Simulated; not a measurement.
**Two states of NiF₂**

```
Ni F
1.0
     4.69243    0.00000    0.00000
     0.00000    4.69243    0.00000
     0.00000    0.00000    3.08457
Ni F
2 4
Cartesian
  0.0000 0.0000 0.0000
  2.3462 2.3462 1.5423
  1.4265 1.4265 0.0000
  3.2659 3.2659 0.0000
  3.7727 0.9197 1.5423
  0.9197 3.7727 1.5423
```

Method: PBE, with U_eff = 2.8 eV on Ni d (all-electron-ortho-atomic projectors); PAW, plane waves to 420 eV, 5×5×8 Γ-centred mesh, fermi-dirac occupations (width 0.1 eV), atoms fixed.

State A: Ni1 up, Ni2 up (collinear spin). State B: Ni1 down, Ni2 up (collinear spin).

Problem. Compare the two self-consistent states.

Solution. State B is lower by 11.7 meV an atom at zero smearing.

```tsv
state	free energy (meV/atom)	largest moment in a small sphere (μB)	net moment (μB/cell)	gap on mesh (eV)	pressure (GPa)	largest force (eV/Å)
A	11.7	1.72	4.00	2.73	3.8	0.05
B	0.0	1.69	0.00	3.31	3.4	0.08
```

Origin: a known structure type with other elements, at an estimated volume, so it need not be a known compound. Caveats: gaps of Fe, Co and Ni magnets come out low on these datasets; an odd or shifted mesh can miss the band edges, so this level's true gap may be smaller.

Time and hardware: of two timed runs behind this (inputs of 6 atoms), the shorter took 51 s of wall time and the longer 2.3 min, on one thread (processor not recorded). The program was a development build.
